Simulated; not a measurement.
**PbSe (Clausthalite, Fm-3m) under uniaxial strain along [001]**

Aim: how do the optical modes of PbSe (Clausthalite, Fm-3m) shift and split under this strain?

Program: an electronic-structure code. Level of theory: DFT LDA, scalar-relativistic, plane waves, PAW; PAW set soft_1. Results are calculated unless marked as measured.

**1. Starting point**

The structure is cubic, space group Fm-3m (No. 225). The conventional cell has a = 6.121 Å, b = 6.121 Å, c = 6.121 Å, α = 90.00°, β = 90.00°, γ = 90.00°. Nearest to Se lie 6 Pb at 3.06 Å. Nearest to Pb lie 6 Se at 3.06 Å. Farther neighbours and most contacts between anions are not listed.

As a file:

```cif
data_structure
_symmetry_space_group_name_H-M 'Fm-3m'
_symmetry_Int_Tables_number 225
_cell_length_a 6.1213
_cell_length_b 6.1213
_cell_length_c 6.1213
_cell_angle_alpha 90.000
_cell_angle_beta 90.000
_cell_angle_gamma 90.000
_cell_volume 229.37
loop_
_atom_site_label
_atom_site_type_symbol
_atom_site_symmetry_multiplicity
_atom_site_Wyckoff_symbol
_atom_site_fract_x
_atom_site_fract_y
_atom_site_fract_z
_atom_site_occupancy
Se1 Se 4 b 0.50000 0.00000 0.00000 1
Pb1 Pb 4 a 0.00000 0.00000 0.00000 1
```

**2. Relaxation**

Harmonic phonons are second derivatives at a point where the forces vanish, and they are wanted at zero stress, so atoms and cell are relaxed first.

The input, input.yaml:

```yaml
crystal:
  lattice:
    - [0.0, 3.06065, 3.06065]
    - [3.06065, 0.0, 3.06065]
    - [3.06065, 3.06065, 0.0]
  atoms:
    - { symbol: Se, position: [0.5, 0.5, 0.5] }
    - { symbol: Pb, position: [0.0, 0.0, 0.0] }
kpoints:
  mp_grid: { grid: [10, 10, 10] }
hamiltonian:
  xc: lda
  pseudopotentials: { kind: paw, paw: { folder: soft_1 }, xc_functional: pbe }
scf:
  occupations: { method: gaussian, width: 0.01 }
output:
  forces: true
  stress: true
  eigenvalues: true
relax:
  adjacent_minimum: "off"
  f_tol: 0.005
  max_steps: 80
  cell: { stress_tol: 0.05 }
```

Run with:

```console
> dft run input.yaml --threads 4 --pin off --max-ram 10240MiB --backend cpu --events-out ev --progress --plain --runs-dir out
```

Numbers of over 12 decimals in the logs are rounded to 6 here.

What it wrote:

```text
Engine: dft, x86_64-unknown-linux-gnu
Pseudopotentials: kind: paw
Pseudopotential: Se, paw, valence charge 16, recommended cutoff 420 eV (normal), soft_1/Se.paw
Pseudopotential: Pb, paw, valence charge 14, recommended cutoff 420 eV (normal), soft_1/Pb.paw
Functional definition: SPW92
  exchange = slater_x
  correlation = pw_c
Crystal: 2 atoms, lattice volume = 57.342 Å³
Basis set: ecut = 420 eV, 1139 PW (Γ)
Bands: 19, of which v1, the nominal top of the filled ones, is band 15 counted from 1 (14 counted from 0)
Symmetry: 48 space group operations
Space group: Fm-3m (ITA 225), of the structure as read, at distance tolerance 3.9e-5 Å
k-points: 47 of 1000
Non-local potential: Se, projectors of the file, l = 0: 2, l = 1: 2, l = 2: 3, l = 3: 1
Non-local potential: Pb, projectors of the file, l = 0: 2, l = 1: 2, l = 2: 2, l = 3: 1
PAW form: soft (Blöchl's): semilocal exchange-correlation on the pseudo side does not see the compensation charge
PAW frozen core: Se, regenerated for the run's functional, and the local potential with it (the file was generated under x = pbe(κ = 0.804, μ = 0.219515), c = pbe(β = 0.066725))
PAW frozen core: Pb, regenerated for the run's functional, and the local potential with it (the file was generated under x = pbe(κ = 0.804, μ = 0.219515), c = pbe(β = 0.066725))
PAW one-centre angular grid: Se, 590 points (default); XC on 64 Gauss nodes
PAW one-centre angular grid: Pb, 590 points (default); XC on 64 Gauss nodes
Initial density: superposition of atomic densities (chi_scale 0.1, normalization cell, long waves kept (reshape's long-wave potential 0.00 eV rms))
Initial wavefunctions: pseudopotential atomic-orbital guess
Functional: x = slater, c = lda
SCF iter   1: F=—  HF=-16988.541381 eV  |F-HF|=—  |Δ(HF+E_count)|=         —  Δρ=2.02e-2  dr2=3.73e-1  ethr=3.10e-3  ⟨swp⟩=6.9  Hψ=4477  notcnv=0
preconditioner: auto → none  [insulator: Δε(μ)=0.396 eV  Ē_g=15.143 eV  σ=0.010 eV  W_gap=1.00  n_scr=14 (ndim 8)  ℏωp=21.9 eV  f_vac=0.000  D(μ)=0.00/eV (n_scr^D=0)  ε∞_Penn≈3.1]
SCF iter   2: F=—  HF=-16988.459046 eV  |F-HF|=—  |Δ(HF+E_count)|=   8.23e-2  Δρ=9.71e-3  dr2=8.27e-2  ethr=1.24e-3  ⟨swp⟩=2.0  Hψ=1438  notcnv=0
SCF iter   3: F=—  HF=-16988.437164 eV  |F-HF|=—  |Δ(HF+E_count)|=   2.19e-2  Δρ=9.03e-4  dr2=3.10e-4  ethr=2.76e-4  ⟨swp⟩=2.5  Hψ=1255  notcnv=0
SCF iter   4: F=—  HF=-16988.436968 eV  |F-HF|=—  |Δ(HF+E_count)|=   1.96e-4  Δρ=2.96e-4  dr2=1.93e-5  ethr=1.03e-6  ⟨swp⟩=2.0  Hψ=2034  notcnv=0
SCF iter   5: F=—  HF=-16988.436966 eV  |F-HF|=—  |Δ(HF+E_count)|=   1.94e-6  Δρ=8.78e-5  dr2=2.52e-6  ethr=6.45e-8  ⟨swp⟩=2.0  Hψ=1598  notcnv=0
SCF iter   6: F=-16988.436965 eV  HF=-16988.436965 eV  |F-HF|=2.28e-8  |Δ(HF+E_count)|=   4.07e-7  Δρ=1.97e-5  dr2=6.30e-8  ethr=3.33e-10  ⟨swp⟩=4.3  Hψ=4691  notcnv=0
SCF 1 converged in 6 iterations: F = -16988.436965 eV  dr2 = 6.30e-8
  greatest PAW one-centre occupation: 1.000 electrons in one spin orbital (limit 2), on the Se atom at site 0 (counted from 0), in its partial waves of l = 2
relax step   1: F+E_penalty+E_count = -16988.43696518 eV  Δ(F+E_penalty+E_count) = +0.000e0 eV  max|allowed force component| = 4.240e-30 eV/Å  Δτ_max = 0.0000 Å  P = -2.100 GPa  Ω = 57.342 Å³  (6 SCF iters, dr2 threshold 1.00e-7 eV, accepted)
Crystal: 2 atoms, lattice volume = 53.999 Å³
Basis set: ecut = 420 eV, 1067 PW (Γ)
Initial density: handed on by an earlier stage of this run
Initial wavefunctions: those handed on with the density
iter 1 solved again at ethr=4.56e-6 eV; its pass at ethr=3.10e-3 eV (dr2=1.37e-3 eV) is discarded
SCF iter   1: F=—  HF=-16988.448495 eV  |F-HF|=—  |Δ(HF+E_count)|=         —  Δρ=1.33e-3  dr2=1.29e-3  ethr=4.56e-6  ⟨swp⟩=2.5  Hψ=6004  notcnv=0
preconditioner: auto → none  [insulator: Δε(μ)=0.017 eV  Ē_g=15.415 eV  σ=0.010 eV  W_gap=0.77  n_scr=14 (ndim 8)  ℏωp=22.6 eV  f_vac=0.009  D(μ)=0.44/eV (n_scr^D=0)  ε∞_Penn≈3.1]
SCF iter   2: F=—  HF=-16988.448202 eV  |F-HF|=—  |Δ(HF+E_count)|=   2.93e-4  Δρ=6.54e-4  dr2=2.88e-4  ethr=4.31e-6  ⟨swp⟩=2.0  Hψ=1108  notcnv=0
SCF iter   3: F=—  HF=-16988.448141 eV  |F-HF|=—  |Δ(HF+E_count)|=   6.18e-5  Δρ=9.21e-5  dr2=2.66e-6  ethr=9.59e-7  ⟨swp⟩=2.0  Hψ=1265  notcnv=0
SCF iter   4: F=—  HF=-16988.448138 eV  |F-HF|=—  |Δ(HF+E_count)|=   2.90e-6  Δρ=3.11e-5  dr2=1.72e-7  ethr=8.88e-9  ⟨swp⟩=2.0  Hψ=1598  notcnv=0
iter 5 did not close the SCF: its close was put off for the readings that it lacked (scf_convergence_deferred on its scf_iter line)
SCF iter   5: F=-16988.448138 eV  HF=-16988.448138 eV  |F-HF|=3.79e-9  |Δ(HF+E_count)|=   2.03e-8  Δρ=3.08e-6  dr2=2.77e-9  ethr=5.72e-10  ⟨swp⟩=2.0  Hψ=1598  notcnv=0
SCF iter   6: F=-16988.448138 eV  HF=-16988.448138 eV  |F-HF|=2.58e-10  |Δ(HF+E_count)|=   1.92e-9  Δρ=8.12e-7  dr2=3.59e-10  ethr=9.23e-12  ⟨swp⟩=1.0  Hψ=2697  notcnv=0
SCF 2 converged in 6 iterations: F = -16988.448138 eV  dr2 = 3.59e-10
relax step   2: F+E_penalty+E_count = -16988.44813767 eV  Δ(F+E_penalty+E_count) = -1.117e-2 eV  max|allowed force component| = 1.972e-29 eV/Å  Δτ_max = 0.0000 Å  P = +1.199 GPa  Ω = 53.999 Å³  energy of the carried Pulay correction = +5.148e-4 eV  (6 SCF iters, dr2 threshold 2.00e-7 eV, accepted)
Crystal: 2 atoms, lattice volume = 55.168 Å³
iter 1 solved again at ethr=8.09e-7 eV; its pass at ethr=3.10e-3 eV (dr2=2.43e-4 eV) is discarded
SCF iter   1: F=—  HF=-16988.452308 eV  |F-HF|=—  |Δ(HF+E_count)|=         —  Δρ=5.00e-4  dr2=1.90e-4  ethr=8.09e-7  ⟨swp⟩=2.5  Hψ=6151  notcnv=0
preconditioner: auto → none  [insulator: Δε(μ)=0.059 eV  Ē_g=15.321 eV  σ=0.010 eV  W_gap=1.00  n_scr=14 (ndim 8)  ℏωp=22.4 eV  f_vac=0.016  D(μ)=0.00/eV (n_scr^D=0)  ε∞_Penn≈3.1]
SCF iter   2: F=—  HF=-16988.452265 eV  |F-HF|=—  |Δ(HF+E_count)|=   4.29e-5  Δρ=2.44e-4  dr2=3.25e-5  ethr=6.34e-7  ⟨swp⟩=2.0  Hψ=1240  notcnv=0
SCF iter   3: F=—  HF=-16988.452261 eV  |F-HF|=—  |Δ(HF+E_count)|=   4.26e-6  Δρ=1.05e-4  dr2=6.91e-6  ethr=1.08e-7  ⟨swp⟩=2.9  Hψ=1590  notcnv=0
SCF iter   4: F=-16988.452260 eV  HF=-16988.452260 eV  |F-HF|=3.82e-10  |Δ(HF+E_count)|=   8.38e-7  Δρ=1.61e-5  dr2=5.73e-8  ethr=6.67e-10  ⟨swp⟩=4.4  Hψ=4208  notcnv=0
SCF 3 converged in 4 iterations: F = -16988.452260 eV  dr2 = 5.73e-8
relax step   3: F+E_penalty+E_count = -16988.45225967 eV  Δ(F+E_penalty+E_count) = -4.122e-3 eV  max|allowed force component| = 1.512e-30 eV/Å  Δτ_max = 0.0000 Å  P = -0.031 GPa  Ω = 55.168 Å³  energy of the carried Pulay correction = +3.297e-4 eV  (4 SCF iters, dr2 threshold 2.00e-7 eV, accepted)
Initial wavefunctions: pseudopotential atomic-orbital guess (no wavefunctions were taken with the density)
iter 1 solved again at ethr=5.82e-8 eV; its pass at ethr=3.10e-3 eV (dr2=1.74e-5 eV) is discarded
SCF iter   1: F=—  HF=-16988.451942 eV  |F-HF|=—  |Δ(HF+E_count)|=         —  Δρ=4.30e-5  dr2=1.65e-7  ethr=5.82e-8  ⟨swp⟩=3.5  Hψ=7317  notcnv=0
preconditioner: auto → none  [insulator: Δε(μ)=0.058 eV  Ē_g=15.325 eV  σ=0.010 eV  W_gap=1.00  n_scr=14 (ndim 8)  ℏωp=22.4 eV  f_vac=0.016  D(μ)=0.00/eV (n_scr^D=0)  ε∞_Penn≈3.1]
SCF iter   2: F=—  HF=-16988.451942 eV  |F-HF|=—  |Δ(HF+E_count)|=   3.83e-7  Δρ=2.13e-5  dr2=3.99e-8  ethr=5.49e-10  ⟨swp⟩=2.0  Hψ=1595  notcnv=0
SCF iter   3: F=—  HF=-16988.451942 eV  |F-HF|=—  |Δ(HF+E_count)|=   3.04e-8  Δρ=4.88e-6  dr2=8.13e-9  ethr=1.33e-10  ⟨swp⟩=2.1  Hψ=1113  notcnv=0
SCF iter   4: F=—  HF=-16988.451942 eV  |F-HF|=—  |Δ(HF+E_count)|=  6.33e-10  Δρ=1.29e-6  dr2=1.03e-9  ethr=2.71e-11  ⟨swp⟩=2.8  Hψ=1532  notcnv=0
SCF iter   5: F=-16988.451942 eV  HF=-16988.451942 eV  |F-HF|=1.09e-11  |Δ(HF+E_count)|=  3.06e-10  Δρ=2.67e-7  dr2=1.83e-11  ethr=1.00e-12  ⟨swp⟩=4.9  Hψ=4870  notcnv=0
SCF 4 converged in 5 iterations: F = -16988.451942 eV  dr2 = 1.83e-11
relax step   4: F+E_penalty+E_count = -16988.45194164 eV  Δ(F+E_penalty+E_count) = +3.180e-4 eV  max|allowed force component| = 2.627e-30 eV/Å  Δτ_max = 0.0000 Å  P = -0.033 GPa  Ω = 55.168 Å³  stress off target by 3.26e-2 GPa  SCF on the basis re-selected at this cell (its energy is not comparable with the rows above)  (5 SCF iters)
basis re-selected at this cell: Δ(F+E_penalty+E_count) = +3.180e-4 eV, ΔP = -0.001 GPa vs the last step (what re-selecting the basis moved, of the pressure what is left beyond the Pulay correction that the steps carried, after the strain that the cell walked since its last selection, with what the two solves' SCF thresholds leave and, on support functions, any second-order correction that the steps lacked; it is no m [...]
SCF converged after 5 iterations
Free energy (F): -16988.451942 eV
Harris-Foulkes:  -16988.451942 eV  (|F-HF|=1.09e-11)
Internal energy: -16988.451942 eV  (E = F + TS)
E sigma→0 (E₀):  -16988.451942 eV
Fermi energy:    9.288013 eV
--- Per-component energies (eV) ---
  E_band       = -423.557680
  E_kinetic    = 404.605412
  E_local      = -3666.318028  (includes V_loc(G=0)·N_el)
  E_nonlocal   = -40.968611
  E_hartree    = 1786.495416
  E_xc         = -290.401987
  E_vxc        = -230.887854  (∫ρ·V_xc dr)
  E_paw        = -12133.242461  (= ΣΔE_a)
  E_vpaw       = -462.978955  (= ΣTr[D̂ρ^β])
  E_aug_tail   = -0.000354  (compensation charges beyond the density's cutoff)
  E_ewald      = -3050.761064
  E_core_change = 2.139736  (= ΣΔE_core)
  E_smearing   = -0.000000  (= −TS)
  E_closure    = 0.000000  (closes the sum)
  Σ components = -16988.451942   (vs F -16988.451942, Δ=0.00e0)
--- Forces (eV/Å), atoms counted from 1 ---
  atom   1  Se    -0.00000000     0.00000000    -0.00000000
  atom   2  Pb    -0.00000000     0.00000000     0.00000000
  max |Σ_I F_I| component: 5.26e-30 eV/Å
--- Stress (GPa, compression-positive) ---
       -0.032648      -0.000000      -0.000000
       -0.000000      -0.032648      -0.000000
       -0.000000      -0.000000      -0.032648
  P = ⅓ Tr σ = -0.0326 GPa (-0.326 kbar)
--- Band table (eV; the first three rows and the last of 47) ---
  k-point 0: bands = [... 11 lower, 2.8590, 7.2143, 7.2143, 7.2143, 13.9346, 13.9346, 13.9346, 15.6754]
  k-point 1: bands = [... 11 lower, 2.5700, 7.2432, 7.2432, 7.4195, 13.1387, 13.4451, 13.4451, 15.4965]
  k-point 2: bands = [... 11 lower, 1.8774, 7.3292, 7.3292, 7.8706, 11.8747, 12.5163, 12.5163, 15.4695]
  k-point 46: bands = [... 11 lower, 1.0245, 4.4480, 5.0020, 7.9898, 11.4909, 13.7529, 14.5167, 16.2368]
--- Relaxed structure (3 steps of the walk, 3 accepted, 1 SCFs on fresh bases) ---
  F+E_penalty+E_count = -16988.45194164 eV   max|allowed force component| = 2.627e-30 eV/Å   (the final SCF, on the basis selected at the relaxed cell)
  cell:  # Å, volume = 55.1677 Å³
    - [0, 3.021470, 3.021470]
    - [3.021470, 0, 3.021470]
    - [3.021470, 3.021470, 0]
  atoms:
    - { symbol: Se, position: [0.5, 0.5, 0.5] }
    - { symbol: Pb, position: [0, 0, 0] }
```

Run time: 20 s. Hardware: 4 threads of AMD EPYC (Zen 3), shared host; peak memory 0.41 GiB; 33 s of CPU time.

Relaxation path:

```
step  energy less that of the first step (eV)  largest force component (eV/Å)  pressure (GPa)  volume (Å³)
   1                                   0.0000                          0.0000           -2.10        57.34
   2                                  -0.0112                          0.0000            1.20        54.00
   3                                  -0.0153                          0.0000           -0.03        55.17
  4*                                  -0.0150                          0.0000           -0.03        55.17
```

Relaxation steps marked * repeat the geometry before them on a plane-wave basis chosen anew for their cell, so energy and pressure can jump there.

The run keeps the 48 symmetry operations that it works with, so distortions that break them were not tested.

```
conventional cell, symmetrised  before  after  change
                         a (Å)   6.121  6.043  -1.3 %
                         b (Å)   6.121  6.043  -1.3 %
                         c (Å)   6.121  6.043  -1.3 %
              volume (Å³/atom)   28.67  27.58  -3.8 %
```

The relaxed structure:

```xyz
2
Lattice="0.0000 3.0215 3.0215 3.0215 0.0000 3.0215 3.0215 3.0215 0.0000" Properties=species:S:1:pos:R:3 pbc="T T T"
Se    3.0215    3.0215    3.0215
Pb    0.0000    0.0000    0.0000
```

This step gave:

```yaml
pressure: -0.03265 GPa
volume_per_atom: 27.58 Å³
gap_on_the_k_mesh: 0.05845 eV
```

In this step the volume went from 28.67 to 27.58 Å³/atom.

**3. Tight relaxation**

Phonons need small forces and stress, so the relaxation is finished with tight tolerances on 12×12×12 k points.

input.yaml, the sections that differ from step 2:

```yaml
crystal:
  lattice:
    - [0.0, 3.0214696028, 3.0214696028]
    - [3.0214696028, 0.0, 3.0214696028]
    - [3.0214696028, 3.0214696028, 0.0]
  atoms:
    - { symbol: Se, position: [0.5, 0.5, 0.5] }
    - { symbol: Pb, position: [0.0, 0.0, 0.0] }
kpoints:
  mp_grid: { grid: [12, 12, 12] }
relax:
  adjacent_minimum: "off"
  f_tol: 0.001
  max_steps: 60
  cell: { stress_tol: 0.01 }
# hamiltonian, scf, output: as in step 2
```

What it wrote:

```text
[...]
Crystal: 2 atoms, lattice volume = 55.168 Å³
Basis set: ecut = 420 eV, 1067 PW (Γ)
Bands: 19, of which v1, the nominal top of the filled ones, is band 15 counted from 1 (14 counted from 0)
Symmetry: 48 space group operations
[...]
k-points: 72 of 1728
[...]
k-point 71: bands = [... 11 lower, 0.9759, 4.7181, 4.7181, 8.4065, 11.0081, 14.1517, 14.1517, 16.9940]
--- Relaxed structure (3 steps of the walk, 3 accepted, 1 SCFs on fresh bases) ---
[...]
cell:  # Å, volume = 55.1400 Å³
    - [0, 3.020964, 3.020964]
    - [3.020964, 0, 3.020964]
    - [3.020964, 3.020964, 0]
  atoms:
    - { symbol: Se, position: [0.5, 0.5, 0.5] }
    - { symbol: Pb, position: [0, 0, 0] }
[key lines of the parts left out:]
SCF converged after 4 iterations
Free energy (F): -16988.451681 eV
Fermi energy:    9.296223 eV
P = ⅓ Tr σ = -0.0001 GPa (-0.001 kbar)
```

The job ended after 26 s (4 threads; peak memory 0.42 GiB; 45 s of CPU time).

Little changed from the start: no atom moved by 0.005 Å and no cell edge by 0.1 %.

This step gave:

```yaml
pressure: -8.40e-5 GPa
volume_per_atom: 27.57 Å³
gap_on_the_k_mesh: 0.05652 eV
```

The forces vanish by symmetry and the pressure is 0.000 GPa, within the tolerances set. The cell now holds 27.57 Å³/atom.

**4. Zone-centre response at rest**

The force constants come from the linear response of the density to a displacement.

The modes at rest are the reference of the series.

input.yaml, the sections that differ from step 3:

```yaml
crystal:
  lattice:
    - [0.0, 3.0209637445, 3.0209637445]
    - [3.0209637445, 0.0, 3.0209637445]
    - [3.0209637445, 3.0209637445, 0.0]
  atoms:
    - { symbol: Se, position: [0.5, 0.5, 0.5] }
    - { symbol: Pb, position: [0.0, 0.0, 0.0] }
output:
  eigenvalues: true
phonons:
  method: dfpt
# kpoints, hamiltonian, scf: as in step 3
# relax: removed
```

What it wrote:

```text
[...]
Crystal: 2 atoms, lattice volume = 55.140 Å³
Basis set: ecut = 420 eV, 1067 PW (Γ), exchange–correlation on 60×60×60 points (8 copies of the dense FFT grid, shifted against one another)
Bands: 19, of which v1, the nominal top of the filled ones, is band 15 counted from 1 (14 counted from 0)
Symmetry: 48 space group operations
k-points: 163 of 1728 (irreducible under 8 space group operations, time reversal used)
[...]
SCF iter   1: F=—  HF=-16988.548532 eV  |F-HF|=—  |Δ(HF+E_count)|=         —  Δρ=2.02e-2  dr2=3.40e-1  ethr=3.10e-3  ⟨swp⟩=6.8  Hψ=15573  notcnv=0
[...]
SCF iter   9: F=-16988.451682 eV  HF=-16988.451682 eV  |F-HF|=0.00e0  |Δ(HF+E_count)|=  7.28e-12  Δρ=2.82e-8  dr2=1.72e-13  ethr=1.00e-12  ⟨swp⟩=5.3  Hψ=13186  notcnv=0
[...]
SCF 1 converged in 9 iterations: F = -16988.451682 eV  dr2 = 1.72e-13
[...]
DFPT response loops at Γ: preconditioner auto → Resta (q_TF=auto, 2.465 Å⁻¹)  ε∞=32.6 (no band partly filled); β = 1.00, the filter's whole step (`scf.mixing.beta` (0.50) is not read by the response loops at its default; to damp them type it under 1.00, their step now; it binds the ground state too); Broyden in place of MSR1
SCF converged after 9 iterations
Free energy (F): -16988.451682 eV
[...]
Internal energy: -16988.451682 eV  (E = F + TS)
E sigma→0 (E₀):  -16988.451682 eV
Fermi energy:    9.296223 eV
[...]
--- Band table (eV; the first three rows and the last of 163) ---
  k-point 0: bands = [... 11 lower, 2.8685, 7.2207, 7.2207, 7.2207, 13.9442, 13.9442, 13.9442, 15.6829]
  k-point 1: bands = [... 11 lower, 2.6633, 7.2407, 7.2407, 7.3674, 13.3491, 13.5873, 13.5873, 15.5418]
  k-point 2: bands = [... 11 lower, 2.1424, 7.3008, 7.3008, 7.7169, 12.2973, 12.8436, 12.8436, 15.4365]
  k-point 162: bands = [... 11 lower, 0.9759, 4.7181, 4.7181, 8.4065, 11.0081, 14.1517, 14.1517, 16.9940]
--- Phonons (Γ-DFPT): 2 representative perturbations + reference, on 163 of 1728 k-points (Σ response iterations 7) ---
  k mesh reduced under 8 symmetry operations, with k and −k counted as one. Each operation leaves every solved perturbation unchanged. A smaller set is not used because it would not reduce the number of displacements times k-points to solve
  ASR residual: 3.381e-5 → 0.000e0 eV/Å²; symmetrization residual: 2.297e-5 eV/Å²
  ASR residual per site (eV/Å²): 3.38e-5 1.09e-6
  Γ frequencies (cm⁻¹): 0.00 0.00 0.00 40.07 40.07 40.07
  non-analytic LO–TO correction: not included (Born effective charges unavailable; polar crystals: no LO–TO splitting at Γ)
```

Wall time 63 s (4 threads); peak memory 0.77 GiB.

The column dr2 measures how far the density is from self-consistency, as an energy; F and HF (Harris–Foulkes) agree once it is small.

Numbers from this step:

| Item | Value |
| --- | --- |
| sum-rule residual before enforcement | 3.38e-5 eV/Å² |
| point group | m-3m |
| highest optical mode at the zone centre (no LO-TO term) | 40.07 cm⁻¹ |
| lowest optical zone-centre mode | 40.07 cm⁻¹ |

Without the LO-TO term. Patterns of degenerate modes are one choice out of their space. Modes at Γ, with each element's share of the kinetic energy:

```
mode  frequency (cm⁻¹)  symmetry  Se %  Pb %
   1               0.0  acoustic    28    72
   2               0.0  acoustic    28    72
   3               0.0  acoustic    28    72
   4              40.1       T1u    72    28
   5              40.1       T1u    72    28
   6              40.1       T1u    72    28
```

Displacements in mode 4 (40.1 cm⁻¹), the largest set to 1:
```
Se1  1.00  0.00  0.00
Pb2 -0.38  0.00  0.00
```

Before it was imposed, the acoustic sum rule was missed by 3.4e-5 eV/Å². Small misses are needed for a sound result but don't prove that mesh and cutoff are converged. The lowest optical mode is real, 40.1 cm⁻¹.

(Part 1 of 2 ends here.)

[Logs are printed without paths, hosts, clocks, repeated set-up lines and the standing remarks that a program may print on its own settings, such as how far it seeks lower states.]

[Hosts, paths, dates, database ids (printed as entryN), source tags and the programs' standing remarks are cut or masked in the printed files.]
